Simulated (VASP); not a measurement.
# SnSe₂: DFT settings for training a machine-learned force field, 8 variants

SnSe₂, P-3m1 (no. 164), 24 atoms in the cell. PBE with D3(BJ), machine-learned force field (training under varied DFT settings); PAW potentials Sn, Se (PBE set).

| k mesh | DFT setting moved | Force error on the training data (meV/Å) | Energy error on the training data (meV/atom) | Change of the training forces when computed anew to a tighter threshold (meV/Å) | MD steps with a DFT calculation | MD steps |
|---|---|---|---|---|---|---|
| 2 × 2 × 1 | as recommended | 17.6 | 0.222 | 1.07 | 86 | 2000 |
| 1 × 1 × 1 | Gamma point alone | 143.6 | 22.184 | 0.83 | 222 | 2000 |
| 4 × 4 × 3 | denser mesh | 15.7 | 0.177 | 0.83 | 82 | 2000 |
| 2 × 2 × 1 | wider smearing | 17.3 | 0.205 | 1.07 | 69 | 2000 |
| 2 × 2 × 1 | narrow smearing | 17.8 | 0.219 | 1.03 | 77 | 2000 |
| 2 × 2 × 1 | loose EDIFF | 17.7 | 0.224 | 2.21 | 88 | 2000 |
| 2 × 2 × 1 | no real-space projectors, PREC=Accurate | 16.5 | 0.212 | 0.07 | 97 | 2000 |
| 2 × 2 × 1 | low cutoff | 17.2 | 0.225 | 0.42 | 95 | 2000 |

Limits: Each row's error is against its own DFT data and its own structures: it shows how well they can be learned, not how right they are; row 2: the force error is 27 % of the forces' spread, so the field can't be used.

## Input of the first row

INCAR.step1:
```
SYSTEM = SnSe2
PREC = Normal
ENCUT = 280
EDIFF = 1E-6
ISMEAR = 0
SIGMA = 0.05
ALGO = Normal
LREAL = Auto
LASPH = .TRUE.
NELM = 80
NELMIN = 4
LWAVE = .FALSE.
LCHARG = .FALSE.
GGA = PE
IVDW = 12
KPAR = 2
NCORE = 4
IBRION = 0
NSW = 2000
POTIM = 3
TEBEG = 250
TEEND = 500
ISYM = 0
MDALGO = 3
LANGEVIN_GAMMA = 10 10
ISIF = 2
RANDOM_SEED = 513551 0 0
ML_LMLFF = .TRUE.
ML_MODE = train
NWRITE = 0
ML_MCONF = 600
ML_MB = 1200
```

INCAR.step2:
```
SYSTEM = SnSe2
ML_LMLFF = .TRUE.
ML_MODE = refit
LWAVE = .FALSE.
LCHARG = .FALSE.
```

INCAR.step3:
```
SYSTEM = SnSe2
PREC = Normal
ENCUT = 280
EDIFF = 1E-7
ISMEAR = 0
SIGMA = 0.05
ALGO = Normal
LREAL = Auto
LASPH = .TRUE.
NELM = 80
NELMIN = 4
LWAVE = .FALSE.
LCHARG = .FALSE.
GGA = PE
IVDW = 12
KPAR = 2
NCORE = 4
IBRION = 11
ISIF = 2
NSW = 5
ISYM = 0
```

KPOINTS.step1:
```
k-points
0
Gamma
  2 2 1
```

KPOINTS.step2:
```
k-points
0
Gamma
  1 1 1
```

POSCAR.fr:
```
  0.997138664064    0.010114122855    0.004864050556
  0.016127677900    0.045932946078    0.511893736665
  0.982281949718    0.489947889960    0.009769411509
  0.993642928689    0.530286795099    0.505113122188
  0.472433228299    0.966174041695    0.006220449660
  0.514121527620    0.028977245076    0.511282475733
  0.480619057673    0.475932777386    0.009392622487
  0.505305121365    0.535324995492    0.513525155518
  0.357582204453    0.204279243524    0.382697686121
  0.341222567180    0.163831533846    0.873836108703
  0.329196082296    0.693222016479    0.371211577563
  0.346317077276    0.656383798436    0.877006408122
  0.830914737973    0.177317513067    0.377899809886
  0.811314382503    0.158177309732    0.875639691747
  0.838791587280    0.707186527104    0.377984263334
  0.844372186079    0.669150725541    0.877408691734
  0.153216371497    0.334886662529    0.140957588192
  0.174673702898    0.372580863093    0.640013345040
  0.159067702186    0.822186680958    0.141986876547
  0.164693087650    0.870803961327    0.637701844007
  0.650071939748    0.283455636755    0.136646381179
  0.676274456458    0.375128660365    0.640573742965
  0.658574995648    0.822855098764    0.141513317558
  0.663334598630    0.863568145081    0.634466616884

  0.978461201353    0.951482510011    0.984116946726
  0.948031261590    0.963024845540    0.517600228991
  0.996817487481    0.464447803338    0.992237746353
  0.982874687420    0.482472759896    0.498252430614
  0.482947964095    0.956254749318    0.996614373544
  0.482758350444    0.987341456540    0.495891557255
  0.491178903705    0.467602285672    0.985718194125
  0.463953613295    0.458781582707    0.494092181797
  0.311918800304    0.120204894330    0.360749781649
  0.320894827573    0.129956020695    0.857944758708
  0.343166274649    0.654153379342    0.366479828751
  0.326895844819    0.649149328652    0.856504136990
  0.845656127737    0.156048800823    0.371794599051
  0.811826801439    0.161789220362    0.845839403850
  0.801781149841    0.633407801997    0.373593565165
  0.776107138814    0.611296715889    0.845150628631
  0.161384137446    0.292149875218    0.119035561041
  0.146570831582    0.323520778482    0.629527287897
  0.155280367422    0.794646362743    0.123824275088
  0.134788354060    0.789135166847    0.636143667639
  0.661376053590    0.292674249102    0.115178305703
  0.634861782524    0.283200547619    0.636651140642
  0.656214777453    0.781958526409    0.121915642308
  0.618156914901    0.787312596897    0.625251226054

  0.980314312071    0.990173559117    0.973260878084
  0.988009850062    0.016569742959    0.484855382135
  0.018699904011    0.501786469011    0.972379749568
  0.973645968834    0.499747754308    0.487985568025
  0.482172902352    0.007236011926    0.962117872014
  0.486086599042    0.008027123886    0.487843684777
  0.484864609984    0.481450668551    0.985727382278
  0.478820588478    0.495991117363    0.498728519277
  0.355287441026    0.195841165550    0.360084451259
  0.328252281357    0.169943999747    0.839450391654
  0.296595896732    0.656797737902    0.353882040098
  0.333083840835    0.681929960599    0.833477030481
  0.836525945509    0.187648622245    0.357530435173
  0.850360345849    0.168068479520    0.828151384553
  0.797621371659    0.670120212178    0.356687175770
  0.832190274323    0.632280199271    0.849969875510
  0.138012548529    0.298650680181    0.110018778649
  0.131927222404    0.330814020287    0.622948738694
  0.167623640497    0.835973482244    0.092189138962
  0.159357518359    0.847236952089    0.605249260179
  0.659177432329    0.331409267499    0.109528737683
  0.642551156371    0.327842508803    0.624991509893
  0.669494166932    0.864586350768    0.095375863202
  0.642091972325    0.822563658450    0.614002971167

  0.013970780032    0.972271679113    0.005187313773
  0.988373694186    0.967142429205    0.505300564616
  0.028992037774    0.518303788642    0.974105751373
  0.020722076320    0.486483390596    0.512201936484
  0.546244352383    0.998134271957    0.012002165243
  0.505159678876    0.965009666680    0.511267180290
  0.489045512696    0.463616785845    0.008208960103
  0.499648202629    0.459058405220    0.498947786870
  0.289348916279    0.094488143906    0.368503734374
  0.337004741912    0.129901381012    0.876473758728
  0.307209066347    0.624053277335    0.359394528947
  0.356922787003    0.650673034867    0.871066619792
  0.845097565964    0.140574760304    0.373123779488
  0.852823240258    0.153123894781    0.871263143655
  0.816437524506    0.610723109164    0.373409079179
  0.823958732595    0.640220876788    0.847219213190
  0.158854249900    0.301208307685    0.134895132265
  0.188351391818    0.300068408398    0.642057536041
  0.190808314409    0.818295306165    0.125474348879
  0.190740138818    0.808935010987    0.654149071686
  0.711737422609    0.348902241827    0.114265729247
  0.663064821512    0.305834662832    0.637207859210
  0.692013720127    0.817810903793    0.129662920304
  0.673418655778    0.778370987953    0.635131120301
```

POSCAR.step1:
```
SnSe2
1.0
    7.622000000000      0.000000000000      0.000000000000
   -3.811000000000      6.600845627600      0.000000000000
    0.000000000000      0.000000000000     12.272000000000
Sn Se
8 16
Direct
   -0.012331806202     -0.012038084849     -0.001214284332
    0.008472910071      0.010326372679      0.500536374182
   -0.007917138310      0.492866547110      0.003660751813
    0.014108628988      0.502479398470      0.493970035867
    0.499728466909      0.014543764656      0.000991928490
    0.485984333283     -0.000760777005      0.494312780443
    0.492828351712      0.495564151770     -0.003487516485
    0.504069449757      0.499426564636      0.497118165296
    0.340329568074      0.174209839283      0.367466965264
    0.326854995354      0.157751923750      0.874653413177
    0.323277129184      0.666854737095      0.375314769845
    0.326174909883      0.657141282552      0.873562954708
    0.818583196668      0.154348165402      0.376599017597
    0.829919432832      0.177304359107      0.879003525045
    0.818843411990      0.669140248584      0.370113510621
    0.833791860003      0.667063270363      0.865778211596
    0.163666643242      0.331008267378      0.129203392431
    0.160720682977      0.340041945655      0.619126925865
    0.160238918318      0.825693647070      0.131583106041
    0.182191525122      0.855437160455      0.627638443835
    0.677139203189      0.340974925920      0.121534167849
    0.672252751163      0.345608023135      0.622561192478
    0.668056429183      0.833140417568      0.127478568250
    0.663101658150      0.831948402765      0.625685046098
```

POSCAR.step2:
```
SnSe2
1.0
    7.6220000000      0.0000000000      0.0000000000
   -3.8110000000      6.6008456276      0.0000000000
    0.0000000000      0.0000000000     12.2720000000
Sn Se
8 16
Direct
    0.0000000000      0.0000000000      0.0000000000
    0.0000000000      0.0000000000      0.5000000000
    0.0000000000      0.5000000000      0.0000000000
    0.0000000000      0.5000000000      0.5000000000
    0.5000000000      0.0000000000      0.0000000000
    0.5000000000      0.0000000000      0.5000000000
    0.5000000000      0.5000000000      0.0000000000
    0.5000000000      0.5000000000      0.5000000000
    0.3333333334      0.1666666666      0.3755000000
    0.3333333334      0.1666666666      0.8755000000
    0.3333333334      0.6666666667      0.3755000000
    0.3333333334      0.6666666667      0.8755000000
    0.8333333334      0.1666666666      0.3755000000
    0.8333333334      0.1666666666      0.8755000000
    0.8333333334      0.6666666667      0.3755000000
    0.8333333334      0.6666666667      0.8755000000
    0.1666666666      0.3333333334      0.1245000000
    0.1666666666      0.3333333334      0.6245000000
    0.1666666667      0.8333333334      0.1245000000
    0.1666666667      0.8333333334      0.6245000000
    0.6666666667      0.3333333334      0.1245000000
    0.6666666667      0.3333333334      0.6245000000
    0.6666666667      0.8333333334      0.1245000000
    0.6666666667      0.8333333334      0.6245000000
```

POSCAR.step3:
```
SnSe2
1.0
    7.622000000000      0.000000000000      0.000000000000
   -3.811000000000      6.600845627600      0.000000000000
    0.000000000000      0.000000000000     12.272000000000
Sn Se
8 16
Direct
    0.987221666571      0.988473715141      0.999101837951
    0.010407331678      0.009377042928      0.502441009453
    0.995086411129      0.497490437719      0.003465253440
    0.014216197155      0.505214440203      0.495106192222
    0.500710671929      0.016246313757      0.003775217086
    0.483302759397      0.997561262142      0.493993357490
    0.493750242747      0.494282552711      0.995784955746
    0.503853644627      0.498017020440      0.496040142298
    0.340552890441      0.176646857618      0.369840955730
    0.326470931962      0.158125139036      0.873057460112
    0.327672076570      0.667863161313      0.374833115027
    0.324934596920      0.657063795511      0.871739336431
    0.818499914932      0.155186798909      0.375870626587
    0.832625479647      0.179364076046      0.879157068144
    0.819084739391      0.667214901794      0.368396413809
    0.830239004556      0.665157103744      0.865633982061
    0.163976385628      0.334342226462      0.129023348582
    0.163768348392      0.341022376705      0.619925702936
    0.159845306051      0.824368312237      0.131879165920
    0.180410350320      0.852263592018      0.625906129274
    0.680573218495      0.339412089093      0.122922452574
    0.669608453815      0.343336265533      0.622867635495
    0.668072432835      0.834404295350      0.128105357447
    0.663955730391      0.832292095179      0.626908912610
```

Commands (each step's output is kept before the next begins):
```
cat potpaw_PBE.64/Sn/POTCAR potpaw_PBE.64/Se/POTCAR > POTCAR
# POSCAR: the crystal's sites, moved at random by about 0.06 A along each axis
cp INCAR.step1 INCAR
cp KPOINTS.step1 KPOINTS
cp POSCAR.step1 POSCAR
mpirun -np 8 vasp_std > vasp.out
cp ML_ABN ../ML_AB.mesh
cp ML_ABN ML_AB
cp INCAR.step2 INCAR
cp KPOINTS.step2 KPOINTS
cp POSCAR.step2 POSCAR
mpirun -np 8 vasp_gam > vasp.out
# POSCAR.fr: 4 further structures after the one in POSCAR, taken evenly from ML_AB
cp INCAR.step3 INCAR
cp KPOINTS.step1 KPOINTS
cp POSCAR.step3 POSCAR
mpirun -np 8 vasp_std < POSCAR.fr > vasp.out
```

Changes of the last row against the first:
```
(steps 1 and 3)
- ENCUT = 280
+ ENCUT = 170
```

VASP 6.6.1 took 476 s on 8 cores (Intel Xeon 6975P-C (Granite Rapids)), a shared host.
